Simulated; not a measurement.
Level of theory: DFT PBE, scalar-relativistic, plane waves, PAW. All cells share a 420 eV cutoff and Γ-centred k meshes spaced about 0.3 Å⁻¹ or finer (0.25 for metals, 2π included). No spin polarisation.

All energies are static (0 K, no zero-point motion).

Two forms of LuAg3Te3 were relaxed alike.

A. Space group Pm-3m (No. 221), cubic, a = 5.980 Å. Lu is surrounded by 6 Te at 2.99 Å; Ag is surrounded by 4 Te at 2.99 Å; around Te lie 2 Lu at 2.99 Å and 4 Ag at 2.99 Å.

B. Space group I4mm (No. 107), tetragonal, a = 5.462 Å, c = 14.994 Å. Lu is surrounded by 5 Te at 2.93–2.94 Å and 4 Ag at 3.25 Å; around Ag on a site of symmetry 2mm lie 3 Te at 2.85–2.97 Å, 2 Ag at 3.21 Å and 2 Lu at 3.25 Å; Ag on a site of symmetry 4mm has 4 Te at 2.96 Å and 4 Ag at 3.21 Å; around Te on a site of symmetry 4mm lie 1 Lu at 2.93 Å and 4 Ag at 2.97 Å; around Te on a site of symmetry 2mm lie 3 Ag at 2.85–2.96 Å and 2 Lu at 2.94 Å.

Task: Which form is favoured at zero pressure, and by what margin per atom?

Result: B is lower, by 45 meV/atom. A has space group Pm-3m (No. 221), 30.5 Å³/atom and no gap on its mesh; B has space group I4mm (No. 107), 32.0 Å³/atom and no gap. Counting Te atoms around Ag and Lu (those within 1.25 times the shortest such distance or 1.15 times the sum of covalent radii; a slash parts the counts of unlike sites), A has Lu 6, Ag 4 and B has Lu 5, Ag 3/4. Both come from trial cells of a structure search.

Weakly bound directions are ill-defined at this level, which has no dispersion term (I4mm), and this can change margins and order among such cells. These runs have no spin–orbit coupling, which can matter for Te. With atoms moved at random, B came back. A had no clear such test and can be a saddle point.

Wall times, where recorded: PBE cell relaxation (2 runs, 7 atoms), 76 s to 1.7 min each on 1 to 4 threads; PBE phonon run, 28 min on 3 threads. They ran on Arm Neoverse V1. Launch command of the longest: `dft run input.yaml --threads 3 --pin off --max-ram 7680MiB --backend cpu --events-out ev --progress --plain --runs-dir out`. Each time covers all that its run computed. The hosts were shared with other jobs. The program was a development build.
